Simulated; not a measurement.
All numbers below come from an electronic-structure code, DFT PBE, scalar-relativistic, plane waves, PAW. All cells share a 420 eV cutoff and Γ-centred k meshes spaced at most about 0.3 Å⁻¹ (about 0.25 or finer for metals, 2π included). Spin is collinear in cells that carry moments; the others ran without spin or lost their moments.

Each guess is relaxed in cell and atoms at zero pressure, on a coarse mesh first where it starts far from rest and then on a converged one. The steps can't lower the symmetry of the start, but it can rise. Energies are static (0 K, no zero-point motion).

Two unrelaxed guesses for VSeS4:

A. (collinear spin from parallel moments)

```
CELL_PARAMETERS angstrom
3.60763 0.00000 0.00000
0.00000 3.60763 0.00000
0.00000 0.00000 8.77838
ATOMIC_POSITIONS crystal
V 0.00000 0.00000 0.00000
Se 0.50000 0.50000 0.50000
S 0.50000 0.50000 0.16446
S 0.00000 0.00000 0.66545
S 0.00000 0.00000 0.33455
S 0.50000 0.50000 0.83554
```

B. (collinear spin from parallel moments)

```
CELL_PARAMETERS angstrom
5.89468 0.00000 0.00000
-2.94734 5.10494 0.00000
0.00000 0.00000 4.59049
ATOMIC_POSITIONS crystal
V 0.00000 0.00000 0.00000
Se 0.66667 0.33333 0.00000
S 0.33333 0.66667 0.00000
S 0.66531 0.83266 0.50000
S 0.16734 0.83266 0.50000
S 0.16734 0.33469 0.50000
```

**Question.** Where do they end, and which end is lower?

**Answer.** A ends lower, by 250 meV/atom. A: P4/mmm at 19.0 Å³/atom → P4/mmm at 19.8 Å³/atom; B: P-6m2 at 23.0 Å³/atom → P-6m2 at 16.6 Å³/atom. Counting S or Se atoms around V (for each partner element, those within 1.25 times its shortest distance or 1.15 times the sum of covalent radii, where it is the nearest in units of that sum or under 1.3), the end of A has V 8 and the end of B has V 12. The end of B holds S–S units of three or more atoms (shortest 2.31 Å); in the end of A the shortest S–S distance is 2.80 Å. End of A. Conventional cell: a = 2.952 Å, c = 13.660 Å. V is surrounded by 8 S at 2.51 Å and 4 V at 2.95 Å; Se has 8 S at 2.72 Å and 4 Se at 2.95 Å; S on its first site is surrounded by 4 V at 2.51 Å and 5 S at 2.80–2.95 Å; 1 more site not described. End of B. Conventional cell: a = 4.886 Å, c = 4.806 Å. Around V lie 9 S at 2.75–2.82 Å and 3 Se at 2.82 Å; Se has 3 S at 2.82 Å and 3 V at 2.82 Å; around S on a site of symmetry -6m2 lie 3 Se at 2.82 Å, 3 V at 2.82 Å and 6 S at 2.83 Å; 1 more site not described.

Ends held by symmetry can be saddle points. Even the lowest of the cells shown lies +0.23 eV/atom against the elements. Weakly bound directions are ill-defined at this level, which has no dispersion term (P4/mmm), and this can change margins and order among such cells. In P-6m2 an odd number of electrons in the primitive cell allows no gap without spin; a larger cell or a magnetic state could open one. No Hubbard U is applied to the 3d shell of V. The magnetic state reached may not be the lowest. Some candidate types were left out of the draw beforehand, so a known form may be missing.
